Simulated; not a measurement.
Recipe of this trial structure of Ba₂AlOsC₆N₆: cyanide-bridged rock-salt net of two metals, 2 guest cations a cell (Fm-3m, No. 225). Its size is a rough estimate.

```xyz
16
Lattice="0.0000 5.0300 5.0300 5.0300 0.0000 5.0300 5.0300 5.0300 0.0000" Properties=species:S:1:pos:R:3 pbc="T T T"
Ba    2.5150    2.5150    2.5150
Ba    7.5450    7.5450    7.5450
Al    0.0000    0.0000    0.0000
Os    5.0300    5.0300    5.0300
C     1.8750    5.0300    5.0300
C     5.0300    1.8750    5.0300
C     5.0300    5.0300    1.8750
C     8.1850    5.0300    5.0300
C     5.0300    8.1850    5.0300
C     5.0300    5.0300    8.1850
N     3.0450    5.0300    5.0300
N     5.0300    3.0450    5.0300
N     5.0300    5.0300    3.0450
N     7.0150    5.0300    5.0300
N     5.0300    7.0150    5.0300
N     5.0300    5.0300    7.0150
```

Theory: DFT PBE, scalar-relativistic, plane waves, PAW. Cutoff 420 eV, Gaussian smearing, Γ-centred meshes. Cell and atoms relax first on a coarse mesh and then on a finer one. In between, the cell is made exact in the group found at 0.06 Å. In metals the finer mesh still leaves noise of several meV/atom or more. The steps can't lower the symmetry of their start. Collinear spin, starting moments Os 1.0 μB; they died out on the coarse mesh, so the last step has no spin.

A guess keeps its type if space group and coordination stay and the shape of the cell changes little (axis ratios within about 15 %, angles within 6°); the volume may change.

Task: Does it keep its structure type, or change into something else?

Result: It keeps its type. The symmetry stays Fm-3m (No. 225). The volume per atom grows by 10.0 %, from 15.9 to 17.5 Å³. The shortest distance goes from 1.17 Å (C–N) to 1.20 Å (C–N). Counting neighbours within 15 % of an atom's shortest distance, the start has Al 6, Ba 24, C 1, N 1, Os 6 and the end Al 6, Ba 24, C 1, N 1, Os 6.

Energies over the elements count from the elements' standard structures at the same level (N₂ as a molecule), with no fitted energy shifts.

Task: At what energy does it end?

Result: +0.18 eV/atom. A positive value: parting into the elements would lower its energy.

The last run used a 6×6×6 mesh for its 16-atom cell and Gaussian smearing of 0.10 eV. Spin–orbit coupling, which can matter for Os, is left out. The reference form of C is held partly by dispersion forces, which this level lacks. Symmetry constrained the relaxation, so the result can be a saddle point.

Wall time of the runs with 16 atoms in the input, where recorded: PBE single point, 24 s; PBE cell relaxation (2 runs), 71 s to 2.2 min each. They ran on one thread of Intel Xeon Platinum 8488C (Sapphire Rapids). Launch command: `dft run input.yaml --threads 1 --pin off --max-ram 2560MiB --backend cpu --events-out ev --progress --plain --runs-dir out`. The times give a sense of scale, and aren't a controlled comparison. The hosts were shared, and the program was a development build.
